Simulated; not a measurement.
**Structure optimisation: hafnium, bcc**

Theory: DFT, LDA (PW92), plane waves (420 eV) with PAW, scalar-relativistic. (PAW data from PBE, frozen cores regenerated.)

k-point mesh 12×12×12, Fermi-Dirac smearing 0.1 eV, no spin polarisation. Cell and atoms relax.

Starting structure:

```
Hf
1.0
    -1.77529    1.77529    1.77529
     1.77529   -1.77529    1.77529
     1.77529    1.77529   -1.77529
Hf
1
Direct
  0.00000 0.00000 0.00000
```

Question: What cell does the relaxation end in?

Answer: Im-3m with a = 3.445 Å; 20.44 Å³ per atom against 22.38 at the start (-8.7 %).

Question: How much energy does the relaxation gain?

Answer: 56.9 meV per atom.

Path of the relaxation (the plane waves are chosen anew near the end, which can shift the energy a little):

```
step  E − E(final) (meV/atom)  V (Å³/atom)  P (GPa)  max force (eV/Å)
   0                    56.93       22.380    -8.79             0.000
   1                    25.77       19.264     7.47             0.000
   2                     0.04       20.580    -0.75             0.000
   3                    -0.31       20.452    -0.05             0.000
   4                    -0.31       20.443     0.00             0.000
   5                     0.00       20.443     0.00             0.000
```

Cost: the run behind this took 8.3 s of wall time on 2 threads of Intel Xeon Platinum 8259CL (Skylake/Cascade Lake). Launch command: `dft run input.yaml --threads 2 --pin off --max-ram 5120MiB --backend cpu --events-out ev --progress --plain --runs-dir out`. The host was shared, and the program was a development build.
